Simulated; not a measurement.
Computed with DFT PBE, scalar-relativistic, plane waves, PAW. Settings: cutoff 420 eV, Γ-centred meshes spaced at most about 0.3 Å⁻¹, and about 0.25 Å⁻¹ or finer for metals (2π included), Gaussian smearing. No spin polarisation.

Temperature and zero-point effects are left out.

Question: Which of these relaxed structures of LiZr₃N₂ is the lowest in energy?
A.

```
Li Zr N
1.0
     3.56510    2.05831    3.17693
    -3.56510    2.05831    3.17693
     0.00000   -4.11662    3.17693
Li Zr N
1 3 2
Cartesian
  0.0000 0.0000 0.0000
  0.0000 -2.0583 1.5885
  1.7825 1.0292 1.5885
  -1.7825 1.0292 1.5885
  0.0000 0.0000 7.6162
  0.0000 0.0000 1.9146
```

B.

```
Li Zr N
1.0
     5.97251    0.00000    0.00000
    -2.98625    5.17234    0.00000
     0.00000    0.00000    3.08364
Li Zr N
1 3 2
Direct
  0.00000 0.00000 0.00000
  0.50000 0.00000 0.50000
  0.50000 0.50000 0.50000
  0.00000 0.50000 0.50000
  0.33333 0.66667 0.00000
  0.66667 0.33333 0.00000
```

C.

```
Li Zr N
1.0
     3.03952   -5.60232    0.00000
     3.03952    5.60232    0.00000
     0.00000    0.00000    3.12873
Li Zr N
1 3 2
Direct
  0.50000 0.50000 0.00000
  0.25790 0.74210 0.00000
  0.74210 0.25790 0.00000
  0.00000 0.00000 0.50000
  0.00000 0.50000 0.50000
  0.50000 0.00000 0.50000
```

Answer: B. The next of these, C, lies 253 meV/atom higher. Forms: B P6/mmm; C Cmmm; A R-3m. Counting N atoms around Li and Zr (those within 1.25 times the shortest such distance or 1.15 times the sum of covalent radii, 1.27 where that leaves under three; the shortest distance is added where it exceeds 1.18 times the sum of covalent radii; a slash parts the counts of unlike sites): B has Li 6 from 3.4 Å, Zr 4; C has Li 8 from 3.6 Å, Zr 4/4 from 3.2 Å; A has Li 2, Zr 2. All come from invented guesses.

Cells relaxed within their symmetry can be saddle points. Some structure types and database cells were kept out of the candidates from the start, so a known form may be missing.
